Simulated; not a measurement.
**Troubleshooting: SiO$_{2}$**

System: SiO$_{2}$, a thin unrelaxed slab with vacuum; the cell holds 12 atoms.

All numbers below come from DFT, LDA, PAW, plane waves, scalar-relativistic (development build ahead of 0.2.0).

```yaml
crystal:
  lattice:
    - [4.888102, 0.0, 0.0]
    - [-0.054847, 4.728038, 0.0]
    - [0.0, 0.0, 18.772739]
  atoms:
    - { symbol: Si, position: [0.346979, 0.364302, 0.132667] }
    - { symbol: Si, position: [0.167743, 0.879622, 0.203327] }
    - { symbol: Si, position: [0.68434, 0.700829, 0.287922] }
    - { symbol: Si, position: [0.871875, 0.138531, 0.043896] }
    - { symbol: O, position: [0.241933, 0.213387, 0.19788] }
    - { symbol: O, position: [0.33212, 0.738409, 0.290347] }
    - { symbol: O, position: [0.770721, 0.838476, 0.042633] }
    - { symbol: O, position: [0.641608, 0.283591, 0.112223] }
    - { symbol: O, position: [0.757589, 0.403975, 0.307221] }
    - { symbol: O, position: [0.85216, 0.780695, 0.224203] }
    - { symbol: O, position: [0.275222, 0.680447, 0.1305] }
    - { symbol: O, position: [0.179369, 0.237006, 0.040636] }
hamiltonian:
  xc: lda
  pseudopotentials: { kind: paw }
basis:
  ecutwfc: 420
kpoints:
  mp_grid: { grid: [5, 5, 1] }
scf:
  occupations: { method: fermi_dirac, width: 0.02 }
  lower_state_search: "off"
  max_iter: 5
output:
  forces: true
  stress: false
```

The starting density is a sum of atomic densities corrected by a trained network, so it is already close to self-consistency.

The run was started with:
```sh
dft run input.yaml --threads 2 --pin off --max-ram 5120MiB --backend cpu --events-out ev --progress --plain --runs-dir out
```

It took 9.3 s on 2 threads of Arm Neoverse V2 (shared host), peak memory 0.58 GiB.

```
SCF iter   1: F=—  HF=-6878.238833 eV  |F-HF|=—  |Δ(HF+E_count)|=         —  Δρ=8.05e-3  dr2=2.60e-1  ethr=1.77e-3  ⟨swp⟩=9.2  Hψ=3311  notcnv=0  defer=13
preconditioner: auto → Resta (q_TF=auto, 1.983 Å⁻¹)  ε∞=2.1  [insulator: Δε(μ)=1.697 eV  Ē_g=13.723 eV  σ=0.020 eV  W_gap=1.00  n_scr=66 (ndim 8)  ℏωp=14.3 eV  f_vac=0.602  D(μ)=0.00/eV (n_scr^D=0)  ε∞_Penn≈2.1  vacuum switching on, ρ_ref=1.4e-2 e/Å³]
SCF iter   2: F=—  HF=-6878.183023 eV  |F-HF|=—  |Δ(HF+E_count)|=   5.58e-2  Δρ=3.55e-3  dr2=3.61e-2  ethr=4.06e-4  ⟨swp⟩=2.3  Hψ=1050  notcnv=0  defer=100
SCF iter   3: F=—  HF=-6878.175685 eV  |F-HF|=—  |Δ(HF+E_count)|=   7.34e-3  Δρ=1.34e-3  dr2=5.56e-3  ethr=5.64e-5  ⟨swp⟩=1.0  Hψ=1415  notcnv=0
automatic band count: iteration 3 solves 38 bands in place of 44: the levels show a gap, and the empty bands left out lie too high to hold charge; the band table lists the bands solved (type scf.n_extra_bands for more)
SCF iter   4: F=—  HF=-6878.175478 eV  |F-HF|=—  |Δ(HF+E_count)|=   2.07e-4  Δρ=7.97e-4  dr2=2.49e-3  ethr=8.68e-6  ⟨swp⟩=1.0  Hψ=1412  notcnv=0
SCF iter   5: F=—  HF=-6878.175082 eV  |F-HF|=—  |Δ(HF+E_count)|=   3.95e-4  Δρ=1.46e-4  dr2=8.09e-5  ethr=3.90e-6  ⟨swp⟩=1.0  Hψ=2299  notcnv=0
did not converge after 5 iterations: dr2 = 8.09e-5 (threshold 1.00e-7), under the density mixer `msr1`, which `scf.mixing.algorithm: auto` chose by the deck's other keys (type `scf.mixing.algorithm: msr1` to keep it) [...]
```

Q: What is going wrong, and which changes make it converge?

A: The run is cut off after 5 iterations, too early to settle (residual 2.6e-01 eV at the start, 8.1e-05 eV at the end). The setting at fault is “iteration limit 5”: with the default settings (MSR1 mixing, preconditioner Resta) the same cell converges in 9 iterations, without spin polarisation. The iteration limit is simply too low. Changes that cure it: iteration limit raised to 200 (9 iterations).
